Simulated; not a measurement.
A free-standing 2H monolayer of SnSe2: a relaxation of cell and atoms in a PAW code (LDA). It starts from the PBE minimum.

Input (YAML):
```yaml
crystal:
  lattice:
    - [3.7944583551, 0.0, 0.0]
    - [-1.8972291775, 3.2860973291, 0.0]
    - [0.0, 0.0, 30.5319178408]
  atoms:
    - { symbol: Sn, position: [0.3333333333, 0.6666666667, 0.2947734907] }
    - { symbol: Se, position: [0.6666666667, 0.3333333333, 0.3512628578] }
    - { symbol: Se, position: [0.6666666667, 0.3333333333, 0.2382841237] }
  periodic: [true, true, false]
kpoints:
  mp_grid: { grid: [12, 12, 1] }
hamiltonian:
  xc: lda
scf:
  occupations: { method: fermi_dirac, width: 0.02 }
relax:
  f_tol: 0.005
  cell: {}
```

It took 7.6 s on 1 × NVIDIA H100 80GB HBM3 with 2 threads of AMD EPYC 7R13 Processor (Zen 3) (shared host), load about 2.0 per core; peak host memory 1.3 GiB.

The output, standing remarks left out:
```
Pseudopotential: Sn, paw, valence charge 14, recommended cutoff 420 eV (normal)
Pseudopotential: Se, paw, valence charge 16, recommended cutoff 420 eV (normal)
Functional definition: SPW92
Crystal: 3 atoms, lattice volume = 380.701 Å³
Basis set: ecut = 420 eV, 7471 PW (Γ)
Bands: 28, of which v1, the nominal top of the filled ones, is band 23 counted from 1 (22 counted from 0)
Symmetry: 12 space group operations
Space group: P-6m2 (ITA 187)
k-points: 19 of 144 (time reversal used)
relax step 1: F+E_penalty+E_count = -16645.98365382 eV  max|allowed force component| = 4.155e-1 eV/Å  Δτ_max = 0.0000 Å  P = -2.632 N/m  Ω = 380.701 Å³
relax step 2: F+E_penalty+E_count = -16646.01515759 eV  max|allowed force component| = 6.700e-1 eV/Å  Δτ_max = 0.0753 Å  P = -0.045 N/m  Ω = 365.184 Å³
relax step 3: F+E_penalty+E_count = -16646.04256774 eV  max|allowed force component| = 1.628e-1 eV/Å  Δτ_max = 0.0700 Å  P = +0.727 N/m  Ω = 355.515 Å³
relax step 4: F+E_penalty+E_count = -16646.04961493 eV  max|allowed force component| = 3.756e-2 eV/Å  Δτ_max = 0.0204 Å  P = +0.085 N/m  Ω = 360.933 Å³
relax step 5: F+E_penalty+E_count = -16646.04972377 eV  max|allowed force component| = 4.078e-3 eV/Å  Δτ_max = 0.0029 Å  P = -0.005 N/m  Ω = 361.364 Å³
relax step 6: F+E_penalty+E_count = -16646.04869205 eV  max|allowed force component| = 3.388e-3 eV/Å  Δτ_max = 0.0000 Å  P = -0.004 N/m  Ω = 361.364 Å³  (SCF on a basis re-selected at this cell)
SCF converged after 6 iterations
Free energy (F): -16646.048692 eV
Internal energy: -16646.047467 eV  (E = F + TS)
E sigma→0 (E₀):  -16646.048080 eV
Entropy (-TS):   -0.001225 eV (-0.408 meV/atom)
Fermi energy:    -5.750870 eV
--- Per-component energies (eV) ---
  E_band       = -1517.615486
  E_kinetic    = 427.627162
  E_local      = -101302.494722
  E_nonlocal   = -1205.131055
  E_hartree    = 50395.465357
  E_xc         = -584.837911
  E_vxc        = -294.186235
  E_paw        = -7652.725078
  E_vpaw       = 65.639502
  E_ewald      = 43271.190377
  E_core_change = 4.859623
  E_smearing   = -0.001225
--- Forces (eV/Å), atoms counted from 1 ---
  atom   1  Sn      0.00000      0.00000      0.00000
  atom   2  Se      0.00000      0.00000    -0.00339
  atom   3  Se      0.00000      0.00000      0.00339
--- 2D stress c σ (N/m, compression-positive) ---
       -0.003774       0.000000       0.000000
        0.000000      -0.003774       0.000000
        0.000000       0.000000       0.000000
  P = ½ c Tr σ = -0.0038 N/m
--- Relaxed structure (5 steps of the walk, 5 accepted, 1 SCFs on fresh bases) ---
  F+E_penalty+E_count = -16646.04869205 eV   max|allowed force component| = 3.388e-3 eV/Å
  cell:  # Å, volume = 361.3636 Å³
    - [3.696833, 0.000000, 0.000000]
    - [-1.848417, 3.201552, 0.000000]
    - [0.000000, 0.000000, 30.531918]
  atoms:
    - { symbol: Sn, position: [0.333333, 0.666667, 0.294773] }
    - { symbol: Se, position: [0.666667, 0.333333, 0.350515] }
    - { symbol: Se, position: [0.666667, 0.333333, 0.239032] }
```

The walk took 5 steps and changed the area by -5.1 %. The last SCF, on a fresh basis, lies 21.7 meV an atom below the first. At the end: in-plane lattice: a = 3.697 Å, b = 3.697 Å, γ = 120.0°; thickness between the outer nuclei 3.40 Å. Sn is surrounded by 6 Se at 2.73 Å; Se is surrounded by 3 Sn at 2.73 Å.

These are computed values for a spin-unpolarised cell that may be hypothetical; none is a measurement.

Where bands overlap, v1 and c1 are numbered by the electron count and aren't everywhere filled or empty.

Where bands overlap the cell is a metal at that level, and these k meshes limit energies, forces and stress. Overlaps of a few tenths of an eV in semilocal functionals can be an artefact that a hybrid or GW lifts.
